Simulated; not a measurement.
# CdIn2Se4, relaxed

The start is CdIn2Se4, a structure type of another compound, with these elements put in. Where does it settle when we relax the atoms in a fixed cell, and what is it like there?

Computed, not measured: unnamed code, DFT, r2SCAN, no spin polarisation, plane waves, PAW.

### Step 1. The structure

The structure is cubic, space group Fd-3m (No. 227). The conventional cell has a = 11.513 Å, b = 11.513 Å, c = 11.513 Å, α = 90.00°, β = 90.00°, γ = 90.00°. Around Cd (site symmetry -43m) lie 4 Se at 2.78 Å. Around In (site symmetry -3m) lie 6 Se at 2.72 Å. Around Se (site symmetry 3m) lie 3 In at 2.72 Å and 1 Cd at 2.78 Å.

Its coordinates follow in the input file.

It starts from an earlier solution of the starting cell (checkpoint.read).

### Step 2. The walk to rest

File input.yaml:

```yaml
crystal:
  lattice:
    - [0.0, 5.756456, 5.756456]
    - [5.756456, 0.0, 5.756456]
    - [5.756456, 5.756456, 0.0]
  atoms:
    - { symbol: Cd, position: [0.0, 0.0, 0.0] }
    - { symbol: Cd, position: [0.25, 0.25, 0.25] }
    - { symbol: In, position: [0.625, 0.625, 0.625] }
    - { symbol: In, position: [0.125, 0.625, 0.625] }
    - { symbol: In, position: [0.625, 0.625, 0.125] }
    - { symbol: In, position: [0.625, 0.125, 0.625] }
    - { symbol: Se, position: [0.3894, 0.3894, 0.3894] }
    - { symbol: Se, position: [0.4182, 0.8606, 0.8606] }
    - { symbol: Se, position: [0.3894, 0.3894, 0.8318] }
    - { symbol: Se, position: [0.8606, 0.4182, 0.8606] }
    - { symbol: Se, position: [0.8318, 0.3894, 0.3894] }
    - { symbol: Se, position: [0.8606, 0.8606, 0.8606] }
    - { symbol: Se, position: [0.3894, 0.8318, 0.3894] }
    - { symbol: Se, position: [0.8606, 0.8606, 0.4182] }
  symmetry: { tolerance: 0.0003 }
kpoints:
  mp_grid: { grid: [4, 4, 4], shift: [0, 0, 0] }
magnetization:
  spin_polarized: false
scf:
  occupations: { method: fermi_dirac, width: 0.0161 }
  lower_state_search: "off"
hamiltonian:
  pseudopotentials: { kind: paw }
  xc: r2scan
basis:
  ecutwfc: 500
  fft_grid_basis: typed
relax:
  max_steps: 60
  f_tol: 0.03
output:
  forces: true
  stress: true
  eigenvalues: true
  bader: true
  populations: true
  elf: true
  write_potential: true
  volumetric_format: npy
  dos:
    e_range: [-12, 8]
    de: 0.05
    projected: { site_lists: { Cd: [Cd], In: [In], Se: [Se] } }
  write_density: true
checkpoint:
  read: saved_state
```

Started as:

```console
> dft run input.yaml --threads 2 --pin off --max-ram 3584MiB --backend cpu --events-out ev --progress --plain --runs-dir out
```

Standard output:

```text
Warning: output.stress: scf.convergence.dr2_threshold = 1e-7 eV (the SCF's general default) is looser than the 1.4e-9 eV advised for a printed stress (1e-10 eV for each atom of the cell: 14). What an SCF threshold leaves in a stress goes as its square root, and in the free energy as the threshold itself, and one threshold admits the most on a small cell: of the crystals measured, under no hybrid functional and no lock of the moments, on runs that ended without the residual-converged pass, on stresses that held no estimate of that error, the worst erred by over 100 MPa in a component at 1e-7 eV an atom and by under 5 at 1e-10. Every solve of this run answers to scf.convergence.dr2_threshold, and the tensor of one is reported: a single SCF on the reported geometry and on this run's grids (its basis.xc_grid and basis.ecutrho_ratio typed), with scf.convergence.dr2_threshold at 1.4e-9 eV or tighter, prints it and tightens no other solve. Else set scf.convergence.dr2_threshold to 1.4e-9 eV or tighter. The threshold is an SCF's pass mark: one that does not reach it within its budget of iterations ends unconverged, or closes short of it on a stop that the run arms, and scf.convergence.dr2_threshold's page says what that costs each kind of run
Warning: RAYON_NUM_THREADS=2 ignored (pool sized by the plan → 2); use --threads N
Engine: dft, aarch64-unknown-linux-gnu
Pseudopotentials: kind: paw
Pseudopotential: Cd, paw, valence charge 20, recommended cutoff 500 eV (meta_gga), Cd.paw
Pseudopotential: In, paw, valence charge 13, recommended cutoff 500 eV (meta_gga), In.paw
Pseudopotential: Se, paw, valence charge 16, recommended cutoff 500 eV (meta_gga), Se.paw
Functional definition: r2SCAN
  parameter k0 = 0.174
  parameter k1 = 0.065
  parameter a1 = 4.9479
  exchange = r2scan_x(k0 = k0, k1 = k1, a1 = a1)
  correlation = r2scan_c
Crystal: 14 atoms, lattice volume = 381.501 Å³
Basis set: ecut = 500 eV, 9721 PW (Γ), exchange–correlation on 240×240×240 points (64 copies of the dense FFT grid, shifted against one another)
Bands: 132, of which v1, the nominal top of the filled ones, is band 110 counted from 1 (109 counted from 0)
Symmetry: 48 space group operations
Space group: Fd-3m (ITA 227), of the structure as read, at distance tolerance 2.2e-3 Å
k-points: 8 of 64
Non-local potential: Cd, projectors of the file, l = 0: 3, l = 1: 2, l = 2: 2, l = 3: 1
Non-local potential: In, projectors of the file, l = 0: 2, l = 1: 2, l = 2: 2, l = 3: 2
Non-local potential: Se, projectors of the file, l = 0: 2, l = 1: 2, l = 2: 3, l = 3: 1
PAW form: soft (Blöchl's): semilocal exchange-correlation on the pseudo side does not see the compensation charge
PAW frozen core: Cd, regenerated for the run's functional (the file was generated under x = pbe(κ = 0.804, μ = 0.2195149727645171), c = pbe(β = 0.06672455060314922))
PAW frozen core: In, regenerated for the run's functional (the file was generated under x = pbe(κ = 0.804, μ = 0.2195149727645171), c = pbe(β = 0.06672455060314922))
PAW frozen core: Se, regenerated for the run's functional (the file was generated under x = pbe(κ = 0.804, μ = 0.2195149727645171), c = pbe(β = 0.06672455060314922))
PAW one-centre angular grid: Cd, 590 points (default); XC on 160 Gauss nodes
PAW one-centre angular grid: In, 590 points (default); XC on 289 of its mesh's 2783 points in the sphere
PAW one-centre angular grid: Se, 590 points (default); XC on 160 Gauss nodes
Initial density: read from a saved state, or passed on in memory by an earlier SCF of this step, an earlier step, the calling program or the single point that the run made first
Initial wavefunctions: pseudopotential atomic-orbital guess
Functional: x = r2scan, c = r2scan; τ floored in thin density (d = 2e-4 eV/Å³)
iter 1 solved again at ethr=8.33e-7 eV; its pass at ethr=3.10e-3 eV (dr2=1.83e-3 eV) is discarded
SCF iter   1: F=-82818.215888 eV  HF=-82818.215746 eV  |F-HF|=1.42e-4  |Δ(HF+E_count)|=         —  Δρ=6.02e-4  dr2=1.71e-3  dr2_τ=1.79e-4  ethr=8.33e-7  ⟨swp⟩=3.5  Hψ=6304  notcnv=0
preconditioner: auto → Resta (q_TF=auto, 2.489 Å⁻¹)  ε∞=3.3  [insulator: Δε(μ)=0.740 eV  Ē_g=13.950 eV  σ=0.016 eV  W_gap=1.00  n_scr=112 (ndim 8)  ℏωp=21.2 eV  f_vac=0.144  D(μ)=0.00/eV (n_scr^D=0)  ε∞_Penn≈3.3]
SCF iter   2: F=-82818.216546 eV  HF=-82818.216576 eV  |F-HF|=2.94e-5  |Δ(HF+E_count)|=   8.29e-4  Δρ=3.03e-4  dr2=3.34e-4  dr2_τ=1.17e-5  ethr=7.78e-7  ⟨swp⟩=2.0  Hψ=1536  notcnv=0
SCF iter   3: F=-82818.216671 eV  HF=-82818.216656 eV  |F-HF|=1.52e-5  |Δ(HF+E_count)|=   8.01e-5  Δρ=7.73e-5  dr2=2.49e-5  dr2_τ=1.18e-6  ethr=1.52e-7  ⟨swp⟩=2.0  Hψ=1489  notcnv=0
SCF iter   4: F=-82818.216370 eV  HF=-82818.216371 eV  |F-HF|=6.97e-7  |Δ(HF+E_count)|=   2.85e-4  Δρ=2.18e-5  dr2=2.48e-6  dr2_τ=4.67e-8  ethr=1.13e-8  ⟨swp⟩=2.0  Hψ=1872  notcnv=0
SCF iter   5: F=-82818.216371 eV  HF=-82818.216371 eV  |F-HF|=1.19e-7  |Δ(HF+E_count)|=   4.63e-7  Δρ=7.94e-6  dr2=2.35e-7  dr2_τ=2.15e-8  ethr=1.13e-9  ⟨swp⟩=2.0  Hψ=1872  notcnv=0
SCF iter   6: F=-82818.216371 eV  HF=-82818.216371 eV  |F-HF|=2.67e-8  |Δ(HF+E_count)|=   1.59e-7  Δρ=2.93e-6  dr2=2.59e-8  dr2_τ=1.18e-9  ethr=4.55e-11  ⟨swp⟩=8.9  Hψ=6226  notcnv=0
SCF 1 converged in 6 iterations: F = -82818.216371 eV  dr2 = 2.59e-8
relax step   1: F+E_penalty+E_count = -82818.21637135 eV  Δ(F+E_penalty+E_count) = +0.000e0 eV  max|allowed force component| = 7.070e-1 eV/Å  Δτ_max = 0.0000 Å  (6 SCF iters, accepted)
Initial density: handed on by an earlier stage of this run
Initial wavefunctions: those handed on with the density
iter 1 solved again at ethr=1.85e-4 eV; its pass at ethr=3.10e-3 eV (dr2=4.07e-1 eV) is discarded
SCF iter   1: F=-82818.059690 eV  HF=-82817.980845 eV  |F-HF|=7.88e-2  |Δ(HF+E_count)|=         —  Δρ=1.22e-2  dr2=4.08e-1  dr2_τ=6.84e-1  ethr=1.85e-4  ⟨swp⟩=1.0  Hψ=3883  notcnv=0  defer=95
preconditioner: auto → Resta (q_TF=auto, 2.489 Å⁻¹)  ε∞=3.3  [insulator: Δε(μ)=0.434 eV  Ē_g=13.866 eV  σ=0.016 eV  W_gap=1.00  n_scr=112 (ndim 8)  ℏωp=21.2 eV  f_vac=0.118  D(μ)=0.00/eV (n_scr^D=0)  ε∞_Penn≈3.3]
SCF iter   2: F=-82818.204735 eV  HF=-82818.231831 eV  |F-HF|=2.71e-2  |Δ(HF+E_count)|=   2.51e-1  Δρ=5.67e-3  dr2=8.69e-2  dr2_τ=1.12e-3  ethr=1.85e-4  ⟨swp⟩=2.4  Hψ=1327  notcnv=0  defer=95
SCF iter   3: F=-82818.230376 eV  HF=-82818.234346 eV  |F-HF|=3.97e-3  |Δ(HF+E_count)|=   2.51e-3  Δρ=1.16e-3  dr2=1.13e-2  dr2_τ=1.71e-4  ethr=3.95e-5  ⟨swp⟩=2.5  Hψ=1808  notcnv=0  defer=122
SCF iter   4: F=-82818.235148 eV  HF=-82818.234604 eV  |F-HF|=5.44e-4  |Δ(HF+E_count)|=   2.58e-4  Δρ=5.11e-4  dr2=1.07e-3  dr2_τ=2.22e-5  ethr=5.13e-6  ⟨swp⟩=2.0  Hψ=1344  notcnv=0  defer=138
SCF iter   5: F=-82818.235392 eV  HF=-82818.235382 eV  |F-HF|=1.01e-5  |Δ(HF+E_count)|=   7.78e-4  Δρ=1.00e-4  dr2=4.36e-5  dr2_τ=1.17e-6  ethr=4.85e-7  ⟨swp⟩=2.0  Hψ=1392  notcnv=0  defer=138
SCF iter   6: F=-82818.235397 eV  HF=-82818.235403 eV  |F-HF|=5.64e-6  |Δ(HF+E_count)|=   2.10e-5  Δρ=3.89e-5  dr2=9.89e-6  dr2_τ=1.96e-7  ethr=1.42e-8  ⟨swp⟩=15.2  Hψ=9989  notcnv=0
SCF 2 converged in 6 iterations: F = -82818.235397 eV  dr2 = 9.89e-6
relax step   2: F+E_penalty+E_count = -82818.23539748 eV  Δ(F+E_penalty+E_count) = -1.903e-2 eV  max|allowed force component| = 7.095e-1 eV/Å  Δτ_max = 0.1950 Å  (6 SCF iters, dr2 threshold 3.12e-5 eV, accepted)
SCF iter   1: F=-82818.657812 eV  HF=-82818.623006 eV  |F-HF|=3.48e-2  |Δ(HF+E_count)|=         —  Δρ=5.06e-3  dr2=7.30e-2  dr2_τ=1.18e-1  ethr=3.15e-4  ⟨swp⟩=3.8  Hψ=2190  notcnv=0  defer=134
preconditioner: auto → Resta (q_TF=auto, 2.489 Å⁻¹)  ε∞=3.3  [insulator: Δε(μ)=0.592 eV  Ē_g=13.934 eV  σ=0.016 eV  W_gap=1.00  n_scr=112 (ndim 8)  ℏωp=21.2 eV  f_vac=0.130  D(μ)=0.00/eV (n_scr^D=0)  ε∞_Penn≈3.3]
SCF iter   2: F=-82818.687272 eV  HF=-82818.689026 eV  |F-HF|=1.75e-3  |Δ(HF+E_count)|=   6.60e-2  Δρ=2.35e-3  dr2=1.26e-2  dr2_τ=1.84e-4  ethr=3.32e-5  ⟨swp⟩=2.2  Hψ=1630  notcnv=0  defer=134
SCF iter   3: F=-82818.690108 eV  HF=-82818.689570 eV  |F-HF|=5.38e-4  |Δ(HF+E_count)|=   5.43e-4  Δρ=4.68e-4  dr2=7.18e-4  dr2_τ=1.53e-5  ethr=5.75e-6  ⟨swp⟩=2.0  Hψ=1780  notcnv=0  defer=134
SCF iter   4: F=-82818.690285 eV  HF=-82818.690302 eV  |F-HF|=1.73e-5  |Δ(HF+E_count)|=   7.32e-4  Δρ=1.33e-4  dr2=5.03e-5  dr2_τ=4.42e-6  ethr=3.26e-7  ⟨swp⟩=2.0  Hψ=1780  notcnv=0  defer=134
SCF iter   5: F=-82818.690305 eV  HF=-82818.690307 eV  |F-HF|=1.76e-6  |Δ(HF+E_count)|=   4.86e-6  Δρ=3.67e-5  dr2=5.96e-6  dr2_τ=2.16e-7  ethr=1.43e-8  ⟨swp⟩=15.5  Hψ=9466  notcnv=0
SCF 3 converged in 5 iterations: F = -82818.690305 eV  dr2 = 5.96e-6
relax step   3: F+E_penalty+E_count = -82818.69030511 eV  Δ(F+E_penalty+E_count) = -4.549e-1 eV  max|allowed force component| = 1.129e-1 eV/Å  Δτ_max = 0.0803 Å  (5 SCF iters, dr2 threshold 3.15e-5 eV, accepted)
SCF iter   1: F=-82818.701450 eV  HF=-82818.700841 eV  |F-HF|=6.09e-4  |Δ(HF+E_count)|=         —  Δρ=9.37e-4  dr2=2.71e-3  dr2_τ=4.06e-3  ethr=1.14e-5  ⟨swp⟩=3.0  Hψ=1890  notcnv=0  defer=134
preconditioner: auto → Resta (q_TF=auto, 2.489 Å⁻¹)  ε∞=3.3  [insulator: Δε(μ)=0.645 eV  Ē_g=13.943 eV  σ=0.016 eV  W_gap=1.00  n_scr=112 (ndim 8)  ℏωp=21.2 eV  f_vac=0.132  D(μ)=0.00/eV (n_scr^D=0)  ε∞_Penn≈3.3]
SCF iter   2: F=-82818.702627 eV  HF=-82818.702667 eV  |F-HF|=3.99e-5  |Δ(HF+E_count)|=   1.83e-3  Δρ=4.35e-4  dr2=4.45e-4  dr2_τ=5.64e-6  ethr=1.23e-6  ⟨swp⟩=2.0  Hψ=1626  notcnv=0  defer=134
SCF iter   3: F=-82818.702741 eV  HF=-82818.702717 eV  |F-HF|=2.39e-5  |Δ(HF+E_count)|=   5.05e-5  Δρ=9.45e-5  dr2=3.01e-5  dr2_τ=5.46e-7  ethr=2.02e-7  ⟨swp⟩=2.0  Hψ=1811  notcnv=0  defer=134
SCF iter   4: F=-82818.702479 eV  HF=-82818.702479 eV  |F-HF|=4.16e-7  |Δ(HF+E_count)|=   2.38e-4  Δρ=2.50e-5  dr2=2.16e-6  dr2_τ=9.39e-8  ethr=1.37e-8  ⟨swp⟩=2.0  Hψ=1738  notcnv=0  defer=134
SCF iter   5: F=-82818.702480 eV  HF=-82818.702480 eV  |F-HF|=9.00e-8  |Δ(HF+E_count)|=   3.52e-7  Δρ=7.24e-6  dr2=2.64e-7  dr2_τ=1.00e-8  ethr=9.83e-10  ⟨swp⟩=2.0  Hψ=1786  notcnv=0  defer=134
SCF iter   6: F=-82818.702480 eV  HF=-82818.702480 eV  |F-HF|=1.24e-8  |Δ(HF+E_count)|=   2.92e-8  Δρ=2.57e-6  dr2=4.41e-8  dr2_τ=5.87e-10  ethr=4.55e-11  ⟨swp⟩=14.1  Hψ=8753  notcnv=0
SCF 4 converged in 6 iterations: F = -82818.702480 eV  dr2 = 4.41e-8
relax step   4: F+E_penalty+E_count = -82818.70247965 eV  Δ(F+E_penalty+E_count) = -1.217e-2 eV  max|allowed force component| = 5.474e-3 eV/Å  Δτ_max = 0.0149 Å  (6 SCF iters, accepted)
iter 1 solved again at ethr=1.99e-11 eV; its pass at ethr=3.10e-3 eV (dr2=4.38e-8 eV) is discarded
SCF iter   1: F=-82818.702480 eV  HF=-82818.702480 eV  |F-HF|=1.23e-8  |Δ(HF+E_count)|=         —  Δρ=2.57e-6  dr2=4.41e-8  dr2_τ=5.87e-10  ethr=1.99e-11  ⟨swp⟩=1.0  Hψ=2968  notcnv=0
preconditioner: auto → Resta (q_TF=auto, 2.489 Å⁻¹)  ε∞=3.3  [insulator: Δε(μ)=0.649 eV  Ē_g=13.939 eV  σ=0.016 eV  W_gap=1.00  n_scr=112 (ndim 8)  ℏωp=21.2 eV  f_vac=0.132  D(μ)=0.00/eV (n_scr^D=0)  ε∞_Penn≈3.3]
SCF iter   2: F=-82818.702480 eV  HF=-82818.702480 eV  |F-HF|=9.87e-9  |Δ(HF+E_count)|=   1.26e-8  Δρ=1.66e-6  dr2=1.80e-8  dr2_τ=1.48e-10  ethr=1.99e-11  ⟨swp⟩=7.0  Hψ=5096  notcnv=0
SCF 5 converged in 2 iterations: F = -82818.702480 eV  dr2 = 1.80e-8
SCF converged after 2 iterations
Free energy (F): -82818.702480 eV
Harris-Foulkes:  -82818.702480 eV  (|F-HF|=9.87e-9)
Internal energy: -82818.702480 eV  (E = F + TS)
E sigma→0 (E₀):  -82818.702480 eV
Fermi energy:    7.279581 eV
--- Per-component energies (eV) ---
  E_band       = -4479.908857
  E_kinetic    = 2932.702111
  E_local      = -32921.833360  (includes V_loc(G=0)·N_el)
  E_nonlocal   = -3216.465926
  E_hartree    = 15557.275853
  E_xc         = -1921.175748
  E_vxc        = -1755.126916  (∫ρ·V_xc dr)
  E_paw        = -40362.978640  (= ΣΔE_a)
  E_vpaw       = -737.664613  (= ΣTr[D̂ρ^β])
  E_aug_tail   = -0.001628  (compensation charges beyond the density's cutoff)
```

(Part 1 of 2 ends here.)

Time and hardware: the run behind this (14 atoms in its input) took 2.9 min on 2 threads of Arm Neoverse V2, with a peak memory of 2.1 GiB. The host was shared, and the program was a development build.
